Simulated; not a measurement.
# CSiClCl (chair-type functionalised monolayer) from LDA to hybrids

All numbers come from a PAW code. These are computed values for a spin-unpolarised cell that may be hypothetical; none is a measurement.

The cell is a free-standing chair-type functionalised monolayer of CSiClCl; cell and atoms were relaxed with r2SCAN. The sheet's in-plane cell has a = 3.253 Å, b = 3.253 Å (γ = 120.0°), and its outermost atoms lie 4.40 Å apart along the normal. C is surrounded by 1 Cl at 1.83 Å and 3 Si at 1.95 Å; Si is surrounded by 3 C at 1.95 Å and 1 Cl at 2.03 Å; Cl is surrounded by 1 C at 1.83 Å; Cl is surrounded by 1 Si at 2.03 Å.

```cif
data_structure
_symmetry_space_group_name_H-M 'P 1'
_symmetry_Int_Tables_number 1
_cell_length_a 3.2531
_cell_length_b 3.2531
_cell_length_c 32.4911
_cell_angle_alpha 90.000
_cell_angle_beta 90.000
_cell_angle_gamma 120.000
_cell_volume 297.77
loop_
_atom_site_label
_atom_site_type_symbol
_atom_site_fract_x
_atom_site_fract_y
_atom_site_fract_z
_atom_site_occupancy
C1 C 0.33333 0.66667 0.31537 1
Si1 Si 0.66667 0.33333 0.29876 1
Cl1 Cl 0.33333 0.66667 0.37177 1
Cl2 Cl 0.66667 0.33333 0.23623 1
```
Periodic in the plane only; c spans the vacuum.

On this one geometry the levels give:
```
  level       k mesh  gap (eV)      kind  edges  least direct gap (eV)
    LDA      12×12×1      2.07    direct      Γ                   2.07
    PBE      12×12×1      2.23    direct      Γ                   2.23
 r2SCAN      12×12×1      2.66    direct      Γ                   2.66
  HSE06        6×6×1      3.50    direct      Γ                   3.50
   PBE0        6×6×1      4.25    direct      Γ                   4.25
LC-ωPBE  6×6×1 alone      8.75  indirect  Γ → M                   8.84
```
PBE: smearing of 0.02 eV; the others have fixed occupations.
Wave cutoffs: 420 eV, 500 eV (r2SCAN).
A mesh marked alone had no extra points solved. Run but not listed, since they were read on a mesh alone, on too coarse a mesh, or into states of the vacuum: Hartree-Fock.

With HSE06 the gap is 3.50 eV and direct, at Γ. The lowest empty level at M lies only 1 meV higher, so the place of the conduction bottom isn't settled.

r2SCAN covers 34 % of the step from PBE to HSE06, while HSE06 needs about 7 times r2SCAN's rough cost (on a coarser mesh). The levels disagree on the kind of gap: direct with LDA, PBE, r2SCAN, HSE06, PBE0; indirect with LC-ωPBE.

Time and hardware: 8 timed runs behind this (inputs of 4 atoms) took 3.6 s to 2.1 min of wall time each (median 26 s), on 4 threads of Arm Neoverse V2. For example: LDA single point, 3.6 s; PBE band structure, 5.5 s; PBE relaxation, 19 s; r2SCAN relaxation, 32 s; PBE0 single point, 68 s; LC-wPBE single point, 2.1 min. Launch command: `dft run input.yaml --threads 4 --pin off --max-ram 5529MiB --backend cpu --events-out ev --progress --plain --runs-dir out`. Each time covers all that its run computed. The hosts were shared with other jobs. The program was a development build.
